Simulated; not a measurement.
# Equation of state of rhenium, diamond

These are results of DFT, RPBE, plane waves (420 eV) with PAW, scalar-relativistic, not measurements. The PAW files were generated under PBE, with cores re-solved for the functional.

The cell is scaled uniformly from the relaxed one, with fractional coordinates and shape fixed. Energies are extrapolated to zero smearing, pressures are those at the given smearing. Magnetic state: spin not included.

```csv
V (Å³/atom),E − E₀ (meV/atom),P (GPa)
20.133,216.4,28.48
21.049,88.5,16.91
21.964,20.1,7.55
22.879,0.0,-0.04
23.794,18.9,-6.18
24.709,69.6,-11.16
25.624,145.8,-15.17
```

**Question.** Fit a third-order Birch-Murnaghan equation.

**Answer.** V₀ = 22.86 Å³/atom, B₀ = 171 GPa, B₀′ = 4.2.

Run times: 7 timed runs behind this (RPBE equation of state; inputs of 2 atoms) needed 1.3 to 1.8 s of wall time each (median 1.3 s), on 2 threads (processor not recorded). The program was a development build.
